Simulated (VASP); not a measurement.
# MgI2: vacancies and antisites compared

Aim: formation energies of the vacancies and antisites of MgI2, in the two limits of its composition. The start is a cell from a database of measured crystal structures.

Calculated with VASP 6.6.1; PBEsol; plane waves and PAW (I, Mg), in the first sound run; inputs show where later runs differ.

The database entry behind the starting cell has ideal inner coordinates that were not refined, so it need not match the best structure at ambient conditions.

### Step 1. The host crystal

It takes space group P-3m1 (No. 164, trigonal). The conventional cell has a = 4.140 Å, b = 4.140 Å, c = 6.880 Å, α = 90.00°, β = 90.00°, γ = 120.00°. Nearest to I lie 3 Mg at 2.94 Å. Nearest to Mg lie 6 I at 2.94 Å. Farther neighbours and most contacts between anions are not listed.

Structure file:

```cif
data_structure
_symmetry_space_group_name_H-M 'P 1'
_symmetry_Int_Tables_number 1
_cell_length_a 4.1400
_cell_length_b 4.1400
_cell_length_c 6.8800
_cell_angle_alpha 90.000
_cell_angle_beta 90.000
_cell_angle_gamma 120.000
_cell_volume 102.12
loop_
_atom_site_label
_atom_site_type_symbol
_atom_site_fract_x
_atom_site_fract_y
_atom_site_fract_z
_atom_site_occupancy
I1 I 0.66667 0.33333 0.75000 1
I2 I 0.33333 0.66667 0.25000 1
Mg3 Mg 0.00000 0.00000 0.00000 1
```

### Step 2. The host at zero pressure

First cell and atoms are relaxed at a raised cutoff, so that later runs start from this functional's own cell.

INCAR

```
SYSTEM = MgI2
PREC = Accurate
ENCUT = 350
EDIFF = 1E-06
NELM = 120
ISMEAR = 0
SIGMA = 0.05
LREAL = .FALSE.
ALGO = Normal
GGA = PS
NBANDS = 14
LORBIT = 11
LWAVE = .FALSE.
LCHARG = .FALSE.
KPAR = 8
LASPH = .TRUE.
IBRION = 2
NSW = 40
ISIF = 3
EDIFFG = -0.02
POTIM = 0.4
```

POSCAR

```
MgI2
1.0
    4.1400000000      0.0000000000      0.0000000000
   -2.0700000000      3.5853451717      0.0000000000
    0.0000000000      0.0000000000      6.8800000000
I Mg
2 1
Direct
    0.6666666667      0.3333333333      0.7500000000
    0.3333333333      0.6666666667      0.2500000000
    0.0000000000      0.0000000000      0.0000000000
```

KPOINTS

```
Automatic mesh
0
Gamma
5 5 3
0 0 0
```

Potentials, in the order of the species: I and Mg (PBE family, release 64).

On the command line:

```console
$ mpirun -np 8 vasp_std
```

Log:

```text
[banner, memory and clock lines left out]
running    8 mpi-ranks, on    1 nodes
 distrk:  each k-point on    1 cores,    8 groups
 distr:  one band on    1 cores,    1 groups

 POSCAR found type information on POSCAR I Mg
 POSCAR found :  2 types and       3 ions
|                                                                             |
|           W    W    AA    RRRRR   N    N  II  N    N   GGGG   !!!           |
|           W    W   A  A   R    R  NN   N  II  NN   N  G    G  !!!           |
|           W    W  A    A  R    R  N N  N  II  N N  N  G       !!!           |
|           W WW W  AAAAAA  RRRRR   N  N N  II  N  N N  G  GGG   !            |
|           WW  WW  A    A  R   R   N   NN  II  N   NN  G    G                |
|           W    W  A    A  R    R  N    N  II  N    N   GGGG   !!!           |
|                                                                             |
|     For optimal performance we recommend to set                             |
|       NCORE = 2 up to number-of-cores-per-socket                            |
|     NCORE specifies how many cores store one orbital (NPAR=cpu/NCORE).      |
|     This setting can greatly improve the performance of VASP for DFT.       |
|     The default, NCORE=1 might be grossly inefficient on modern             |
|     multi-core architectures or massively parallel machines. Do your        |
|     Unfortunately you need to use the default for GW and RPA                |
|     calculations (for HF NCORE is supported but not extensively tested      |
|     yet).                                                                   |
|                                                                             |

|                                                                             |
|               ----> ADVICE to this user running VASP <----                  |
|                                                                             |
|     You enforced a specific xc type in the INCAR file but a different       |
|     [... a line on the potential file left out ...]
|     I HOPE YOU KNOW WHAT YOU ARE DOING!                                     |
|                                                                             |

 LDA part: xc-table for (Slater+PW92), standard interpolation
 POSCAR, INCAR and KPOINTS ok, starting setup
 FFT: planning ... GRIDC
 FFT: planning ... GRID_SOFT
 FFT: planning ... GRID
 WAVECAR not read
 entering main loop
       N       E                     dE             d eps       ncg     rms          rms(c)
DAV:   1     0.623147667911E+02    0.62315E+02   -0.46778E+03   344   0.645E+02
DAV:   2    -0.349868046342E+01   -0.65813E+02   -0.60995E+02   480   0.123E+02
DAV:   3    -0.847014096288E+01   -0.49715E+01   -0.49461E+01   432   0.383E+01
DAV:   4    -0.856641008391E+01   -0.96269E-01   -0.96264E-01   472   0.652E+00
DAV:   5    -0.856700153245E+01   -0.59145E-03   -0.59145E-03   456   0.494E-01    0.400E+00
DAV:   6    -0.843173421159E+01    0.13527E+00   -0.11193E-01   342   0.176E+00    0.266E+00
DAV:   7    -0.839999959954E+01    0.31735E-01   -0.10525E-01   396   0.165E+00    0.674E-01
DAV:   8    -0.839768576383E+01    0.23138E-02   -0.74423E-03   360   0.510E-01    0.267E-01
DAV:   9    -0.839764368806E+01    0.42076E-04   -0.95426E-04   432   0.188E-01    0.104E-01
DAV:  10    -0.839763226192E+01    0.11426E-04   -0.34918E-05   378   0.413E-02    0.433E-02
DAV:  11    -0.839763327981E+01   -0.10179E-05   -0.43179E-06   402   0.123E-02    0.158E-02
DAV:  12    -0.839763350470E+01   -0.22489E-06   -0.91164E-07   332   0.629E-03
   1 F= -.83976335E+01 E0= -.83976335E+01  d E =-.839763E+01
 curvature:   0.00 expect dE= 0.000E+00 dE for cont linesearch  0.000E+00
 trial: gam= 0.00000 g(F)=  0.699E-02 g(S)=  0.115E-01 ort = 0.000E+00 (trialstep = 0.100E+01)
 search vector abs. value=  0.185E-01
 bond charge predicted
       N       E                     dE             d eps       ncg     rms          rms(c)
DAV:   1    -0.843689353078E+01   -0.39260E-01   -0.57294E-01   354   0.381E+00    0.823E-01
DAV:   2    -0.841480321532E+01    0.22090E-01   -0.35295E-02   336   0.112E+00    0.414E-01
DAV:   3    -0.840932778311E+01    0.54754E-02   -0.16445E-02   378   0.587E-01    0.230E-01
DAV:   4    -0.840923000956E+01    0.97774E-04   -0.35490E-04   424   0.126E-01    0.228E-01
DAV:   5    -0.840910281379E+01    0.12720E-03   -0.28077E-04   402   0.865E-02    0.155E-02
DAV:   6    -0.840910290036E+01   -0.86566E-07   -0.18762E-05   372   0.267E-02    0.866E-03
DAV:   7    -0.840910478114E+01   -0.18808E-05   -0.33521E-06   372   0.109E-02    0.424E-03
DAV:   8    -0.840910498237E+01   -0.20123E-06   -0.31100E-07   252   0.328E-03
   2 F= -.84091050E+01 E0= -.84091050E+01  d E =-.114715E-01
[... from here on, the cycles between the ionic steps are left out ...]
   3 F= -.84097612E+01 E0= -.84097612E+01  d E =-.121277E-01
   4 F= -.84110664E+01 E0= -.84110664E+01  d E =-.130519E-02
   5 F= -.84130690E+01 E0= -.84130690E+01  d E =-.330777E-02
   6 F= -.84131350E+01 E0= -.84131350E+01  d E =-.337381E-02
   7 F= -.84140957E+01 E0= -.84140957E+01  d E =-.960692E-03
   8 F= -.84159282E+01 E0= -.84159282E+01  d E =-.279324E-02
   9 F= -.84157932E+01 E0= -.84157932E+01  d E =-.265822E-02
  10 F= -.84164336E+01 E0= -.84164336E+01  d E =-.329863E-02
 curvature:  -8.71 expect dE=-0.664E-02 dE for cont linesearch -0.123E-04
 trial: gam= 1.47027 g(F)=  0.207E-03 g(S)=  0.554E-03 ort =-0.333E-04 (trialstep = 0.133E+01)
 search vector abs. value=  0.236E-02
 bond charge predicted
       N       E                     dE             d eps       ncg     rms          rms(c)
DAV:   1    -0.841737174400E+01   -0.93852E-03   -0.12348E-01   336   0.183E+00    0.147E-01
DAV:   2    -0.841720211056E+01    0.16963E-03   -0.52772E-03   402   0.450E-01    0.927E-02
DAV:   3    -0.841698631220E+01    0.21580E-03   -0.26482E-04   396   0.973E-02    0.424E-02
DAV:   4    -0.841692291792E+01    0.63394E-04   -0.12908E-04   420   0.594E-02    0.174E-02
DAV:   5    -0.841692132064E+01    0.15973E-05   -0.12550E-05   414   0.201E-02    0.143E-02
DAV:   6    -0.841692156017E+01   -0.23952E-06   -0.84400E-07   198   0.584E-03
  11 F= -.84169216E+01 E0= -.84169216E+01  d E =-.487916E-03
 trial-energy change:   -0.000488  1 .order   -0.000480   -0.000946   -0.000014
 step:   1.3456(harm=  1.3466)  dis= 0.00789  next Energy=    -8.416922 (dE=-0.488E-03)
 reached required accuracy - stopping structural energy minimisation
```

It took 38 s on 8 MPI ranks of Intel Xeon Platinum 8259CL at 2.50GHz (Skylake/Cascade Lake), shared host; peak memory 1.5 GiB; 4.4 min of CPU time.

The logs omit lines about the potential files and the build; timing stands in the text.

Parts of OUTCAR (step 2):

```text
ion  position               nearest neighbor table
   1  0.667  0.333  0.750-   3 2.94   3 2.94   3 2.94
   2  0.333  0.667  0.250-   3 2.94   3 2.94   3 2.94
   3  0.000  0.000  0.000-   1 2.94   2 2.94   1 2.94   2 2.94   1 2.94   2 2.94

  LATTYP: Found a hexagonal cell.
 ALAT       =     4.1400000000
 C/A-ratio  =     1.6618357488

 Subroutine GETGRP returns: Found 12 space group operations
 (whereof 12 operations were pure point group operations)

The static configuration has the point symmetry D_3d.

 Found     12 irreducible k-points:

   k-points           NKPTS =     12   k-points in BZ     NKDIM =     12   number of bands    NBANDS=     14

   dimension x,y,z NGX =    28 NGY =   28 NGZ =   42
   dimension x,y,z NGXF=    56 NGYF=   56 NGZF=   84

   ENCUT  =  350.0 eV  25.72 Ry    5.07 a.u.   6.32  6.32 10.49*2*pi/ulx,y,z

   NELECT =      16.0000    total number of electrons

 k-points in reciprocal lattice and weights: Automatic mesh
   0.00000000  0.00000000  0.00000000       0.013
   0.20000000 -0.00000000  0.00000000       0.080
   0.40000000  0.00000000  0.00000000       0.080
   0.20000000  0.20000000  0.00000000       0.080
   0.40000000  0.20000000  0.00000000       0.080
   0.00000000  0.00000000  0.33333333       0.027
   0.20000000 -0.00000000  0.33333333       0.080
   0.00000000  0.20000000  0.33333333       0.080
   0.40000000  0.00000000  0.33333333       0.080
   0.00000000  0.40000000  0.33333333       0.080
   0.20000000  0.20000000  0.33333333       0.160
   0.40000000  0.20000000  0.33333333       0.160

 average (electrostatic) potential at core
       1 -92.3207       2 -92.3207       3 -38.5657

 E-fermi :   2.3389

 k-point     1 :       0.0000    0.0000    0.0000
  band No.  band energies     occupation
    ...
      4       1.7376      2.00000
      5       1.7376      2.00000
      6       2.0435      2.00000
      7       2.1021      2.00000
      8       2.1021      2.00000
      9       5.7906      0.00000
     10       6.8505      0.00000
     11       8.8330      0.00000
     12       8.8330      0.00000
     13       9.3908      0.00000
    ...

 k-point     2 :       0.2000   -0.0000    0.0000
  band No.  band energies     occupation
    ...
      4       0.3860      2.00000
      5       0.9465      2.00000
      6       1.3219      2.00000
      7       1.9290      2.00000
      8       1.9925      2.00000
      9       6.7852      0.00000
     10       7.4263      0.00000
     11       8.4915      0.00000
     12       9.0967      0.00000
     13       9.3004      0.00000
    ...

 k-point     3 :       0.4000    0.0000    0.0000
  band No.  band energies     occupation
    ...
      4      -0.6595      2.00000
      5       0.1450      2.00000
      6       0.8530      2.00000
      7       1.4276      2.00000
      8       1.7241      2.00000
      9       5.8978      0.00000
     10       7.4268      0.00000
     11       7.7084      0.00000
     12       9.1796      0.00000
     13       9.8342      0.00000
    ...

  Total        0.0322596      0.0322596     -0.0264698     -0.0000000      0.0000000      0.0000000
  in kB        0.5000369      0.5000369     -0.4102920     -0.0000000      0.0000000      0.0000000
  external PRESSURE =       0.1965939 kB  Pullay stress =       0.0000000 kB

  energy-cutoff  :      350.00
  volume of cell :      103.36
      direct lattice vectors                 reciprocal lattice vectors
     4.127659991  0.000000000 -0.000000000     0.242268017  0.139873505 -0.000000000
    -2.063829996  3.574658411  0.000000000     0.000000000  0.279747009  0.000000000
     0.000000000  0.000000000  7.005338851     0.000000000  0.000000000  0.142748270

 POSITION                                       TOTAL-FORCE (eV/Angst)
 -----------------------------------------------------------------------------------
      2.06383      1.19155      5.33474         0.000000      0.000000      0.013114
     -0.00000      2.38311      1.67060        -0.000000     -0.000000     -0.013114
      0.00000      0.00000      0.00000         0.000000      0.000000      0.000000
 -----------------------------------------------------------------------------------
    total drift:                                0.000000     -0.000000     -0.000000

  FREE ENERGIE OF THE ION-ELECTRON SYSTEM (eV)
  ---------------------------------------------------
  free  energy   TOTEN  =        -8.4169215602 eV

  energy  without entropy=       -8.4169215602  energy(sigma->0) =       -8.41692156

 reached required accuracy - stopping structural energy minimisation

 total charge
# of ion       s       p       d       tot
------------------------------------------
    1        1.505   2.813   0.013   4.331
    2        1.505   2.813   0.013   4.331
    3        0.139   0.115   0.029   0.283
--------------------------------------------------
tot          3.148   5.740   0.055   8.944

[... 3 further parts left out ...]
```

The gap is read on the k-mesh alone, so it is an upper bound where the band edges lie off the mesh. The PAW data sets were made with PBE, which is usual practice but a small mismatch for other functionals. The run keeps the 12 symmetry operations of its start, so it cannot find a distortion of lower symmetry.

The steps of the relaxation:

| step | energy less that of the first step (eV) | largest force (eV/Å) | pressure (GPa) | volume (Å³) |
| --- | --- | --- | --- | --- |
| 1 | 0.0000 | 0.3010 | -0.82 | 102.12 |
| 2 | -0.0115 | 0.1433 | -0.05 | 100.07 |
| 3 | -0.0121 | 0.0904 | 0.21 | 99.43 |
| 4 | -0.0134 | 0.0760 | 0.17 | 99.78 |
| 5 | -0.0154 | 0.0336 | 0.05 | 100.82 |
| 6 | -0.0155 | 0.0250 | 0.03 | 101.03 |
| 7 | -0.0165 | 0.0283 | 0.00 | 101.40 |
| 8 | -0.0183 | 0.0402 | -0.10 | 102.52 |
| 9 | -0.0182 | 0.0696 | -0.25 | 104.73 |
| 10 | -0.0188 | 0.0518 | -0.18 | 103.58 |
| 11 | -0.0193 | 0.0131 | 0.02 | 103.36 |

| conventional cell, symmetrised | before | after | change |
| --- | --- | --- | --- |
| a (Å) | 4.140 | 4.128 | -0.3 % |
| b (Å) | 4.140 | 4.128 | -0.3 % |
| c (Å) | 6.880 | 7.005 | +1.8 % |
| volume (Å³/atom) | 34.04 | 34.45 | +1.2 % |

The atoms that moved most (Å, as changes of fractional coordinates times the final cell):

| atom | dx | dy | dz | length |
| --- | --- | --- | --- | --- |
| I2 | 0.000 | 0.000 | -0.081 | 0.081 |
| I1 | 0.000 | 0.000 | 0.081 | 0.081 |

Final coordinates:

```xyz
3
Lattice="4.1277 0.0000 0.0000 -2.0638 3.5747 0.0000 0.0000 0.0000 7.0053" Properties=species:S:1:pos:R:3 pbc="T T T"
I     2.0638    1.1916    5.3347
I     0.0000    2.3831    1.6706
Mg    0.0000    0.0000    0.0000
```

A gap read on the k-mesh alone can miss the band edges.

Numbers from this step:

| Item | Value |
| --- | --- |
| electronic cycles | 79 |
| electrons | 16 |
| free energy (TOTEN) | -8.417 eV |
| Fermi energy | 2.339 eV |
| labelled metallic, from the levels on this mesh | no |
| gap on the k-mesh | 3.600 eV |
| least direct gap on the k-mesh | 3.689 eV |

The run ended after 11 ionic steps, 0.019 eV below its first step, once forces and stress met EDIFFG = -0.02.

[end of part 1 of 16]

[Lines on the potential files, build, host, timing and source positions are cut from VASP's logs without a mark.]

[Logs are printed without paths, hosts, clocks, repeated set-up lines and the standing remarks that a program may print on its own settings, such as how far it seeks lower states.]

[Hosts, paths, dates, database ids (printed as entryN), source tags and the programs' standing remarks are cut or masked in the printed files.]

[In band tables of VASP the shares of atoms and orbitals are scaled to a sum of 1 inside the atoms' spheres.]

[Runs that stopped without an error message from VASP are left out.]
